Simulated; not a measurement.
# Calculated ⁷³Ge nuclear quadrupole resonance for TiGe2 under strain

Cell: an entry of the Crystallography Open Database (COD), relaxed with PBE at fixed cell and then changed (z stretched by 2 %, ions relaxed).

```yaml
crystal:
  lattice:
    - [0.00000, 4.29700, 4.52064]
    - [2.51500, 0.00000, 4.52064]
    - [2.51500, 4.29700, 0.00000]
  atoms:
    - { symbol: Ti, position: [0.00000, 0.00000, 0.00000] }
    - { symbol: Ti, position: [0.25000, 0.25000, 0.25000] }
    - { symbol: Ge, position: [0.66999, 0.66999, 0.33001] }
    - { symbol: Ge, position: [0.33001, 0.33001, 0.66999] }
    - { symbol: Ge, position: [0.58001, 0.58001, 0.91999] }
    - { symbol: Ge, position: [0.91999, 0.91999, 0.58001] }
```

Atoms are numbered from 1 in the order listed; like atoms form one site, named after its first atom.

Level of theory: DFT, PBE, plane waves and PAW, scalar-relativistic, 420 eV cutoff, Γ-centred 12×12×12 k-points, Fermi–Dirac smearing 0.05 eV.

⁷³Ge: I = 9/2, Q = -196.0 mb (year-2017 value). Static lattice, zero field.

(1) Predict the zero-field ⁷³Ge lines of each site.

## Answers

(1) For I = 9/2 and η = 0 the lines are |C_Q|/24 times 1, 2, 3 and 4; η shifts the lowest up most.

| site | atoms | V_zz (10²¹ V/m²) | C_Q (MHz) | η | line frequencies (MHz) |
| --- | --- | --- | --- | --- | --- |
| Ge | 3, 4, 5, 6 | -12.74 | 60.4 | 0.18 | 3.14, 4.87, 7.50, 10.0 |

With no gap above 0.1 eV, as in a metal, the gradients converge slowly in k; expect changes of a tenth or more on a denser mesh.

The relaxation (2 steps) took 2.1 min of wall time (2.1 min of CPU time) and 1.4 GiB at its peak, on 1 thread of Intel Xeon Platinum 8488C (Sapphire Rapids) (x86_64; 16 cores open to the job, memory cap 3.0 GiB, no GPU), a shared host with a load of 0.5 a core.
